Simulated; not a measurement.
The calculation used an electronic-structure code, DFT PBE, scalar-relativistic, plane waves, PAW. All cells share a 420 eV cutoff and Γ-centred k meshes spaced at most about 0.3 Å⁻¹ (about 0.25 or finer for metals, 2π included). No spin polarisation.

Each guess is relaxed in cell and atoms at zero pressure, on a coarse mesh first where it starts far from rest and then on a converged one. The steps can't lower the symmetry of the start, but it can rise. Energies are static (0 K, no zero-point motion).

Two unrelaxed guesses for PC5:

Guess 1.

```xyz
6
Lattice="0.0000 3.4053 3.4053 3.4053 0.0000 3.4053 3.4053 3.4053 0.0000" Properties=species:S:1:pos:R:3 pbc="T T T"
P     0.0000    0.0000    0.0000
C     1.7026    1.7026    1.7026
C     2.5623    4.2482    2.5623
C     2.5623    2.5623    4.2482
C     4.2482    4.2482    4.2482
C     4.2482    2.5623    2.5623
```

Guess 2.

```xyz
6
Lattice="5.0944 0.0000 0.0000 -2.5472 4.4118 0.0000 0.0000 0.0000 4.5925" Properties=species:S:1:pos:R:3 pbc="T T T"
P     0.0000    0.0000    0.0000
C     3.4508    0.0000    2.2963
C    -1.7254    2.9885    2.2963
C     0.8218    1.4233    2.2963
C     0.0000    2.9412    0.0000
C     2.5472    1.4706    0.0000
```

Question: Where do they end, and which end is lower?

Answer: Guess 2 ends lower, by 285 meV/atom. Guess 1: F-43m at 13.2 Å³/atom → F-43m at 9.3 Å³/atom; Guess 2: P-62m at 17.2 Å³/atom → P-62m at 16.1 Å³/atom. Counting C atoms around P (those within 1.25 times the shortest such distance or 1.15 times the sum of covalent radii, 1.27 where that leaves under three; the shortest distance is added where it exceeds 1.18 times the sum of covalent radii), the end of guess 1 has P 16 from 2.6 Å and the end of guess 2 has P 6. The end of guess 1 and the end of guess 2 both hold C–C units of three or more atoms. End of guess 1. Conventional cell: a = 6.063 Å. Around P lie 16 C at 2.60–2.63 Å (long against covalent radii, as for large ions); around C on a site of symmetry -43m lie 12 C at 2.48 Å and 4 P at 2.63 Å (long against covalent radii, as for large ions); C on a site of symmetry 3m has 3 C at 1.57 Å, 3 C at 2.48 Å and 3 P at 2.60 Å. End of guess 2. Conventional cell: a = 3.614 Å, c = 8.521 Å. P has 6 C at 2.09 Å; C on a site of symmetry m2m is surrounded by 2 C at 1.40 Å; C on a site of symmetry -6 has 3 C at 2.09 Å and 3 P at 2.09 Å.

Ends held by symmetry can be saddle points. Neither end is the lowest form computed: that has space group P-31m (No. 162) and lies 2.79 eV/atom below the better end. Even the lowest of the cells shown lies +3.14 eV/atom against the elements. Weakly bound directions are ill-defined at this level, which has no dispersion term (P-62m), and this can change margins and order among such cells. In P-62m, F-43m an odd number of electrons in the primitive cell allows no gap without spin; a larger cell or a magnetic state could open one. Some candidate types were left out of the draw beforehand, so a known form may be missing.
